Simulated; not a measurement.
Computed with DFT PBE, scalar-relativistic, plane waves, PAW. Settings: cutoff 420 eV, Γ-centred meshes spaced at most about 0.3 Å⁻¹, and about 0.25 Å⁻¹ or finer for metals (2π included), Gaussian smearing. No spin polarisation in the final relaxations.

Each of these unrelaxed guesses is relaxed in cell and atoms within its symmetry. A guess keeps its type if space group and coordination stay and the shape of the cell changes little (axis ratios within about 15 %, angles within 6°); the volume may change.

1. Al2BAs2

```
Al B As
1.0
    -2.23471    2.23471    4.55874
     2.23471   -2.23471    4.55874
     2.23471    2.23471   -4.55874
Al B As
2 1 2
Direct
  0.79249 0.79249 0.00000
  0.20751 0.20751 0.00000
  0.50000 0.50000 0.00000
  0.75000 0.25000 0.50000
  0.25000 0.75000 0.50000
```

2. Ta2Ru

```
Ta Ru
1.0
     2.80642    0.00000    0.00000
    -1.40321    2.43043    0.00000
     0.00000    0.00000    6.87429
Ta Ru
2 1
Direct
  0.33333 0.66667 0.16667
  0.66667 0.33333 0.83333
  0.00000 0.00000 0.50000
```

**Question.** Which keep their type?

**Answer.** Guess 2 keeps its type.

| guess | kept | start group | end group | V start (Å³/atom) | V end | b/a and c/a, end over start | nearest neighbours start | nearest neighbours end |
| --- | --- | --- | --- | --- | --- | --- | --- | --- |
| 1 | no | I4/mmm | I4/mmm | 18.2 | 18.5 | 1.00, 0.64 | Al 4, As 4, B 2 | Al 1, As 4, B 2 |
| 2 | yes | P-3m1 | P-3m1 | 15.6 | 17.2 | 1.00, 0.88 | Ru 12, Ta 12 | Ru 12, Ta 12 |

Neighbours count within 15 % of an atom's shortest distance; end groups are read at 0.02 Å (0.05 Å in metals).

Spin–orbit coupling, which can matter for Ta, is left out. In Al2BAs2 I4/mmm an odd number of electrons in the primitive cell allows no gap without spin; a larger cell or a magnetic state could open one. A magnetic state wasn't ruled out in cells without spin, among them Al2BAs2 I4/mmm. Cells relaxed within their symmetry can be saddle points.

Run times: of two of the runs behind this (PBE cell relaxation; inputs of 3 to 5 atoms), the shorter needed 1.9 min of wall time and the longer 2.5 min, on one thread of AMD EPYC 7571 or Intel Xeon Platinum 8259CL (Skylake/Cascade Lake). Launch command: `dft run input.yaml --threads 1 --pin off --max-ram 2560MiB --backend cpu --events-out ev --progress --plain --runs-dir out`. The hosts were shared, so the times are rough. The program was a development build.
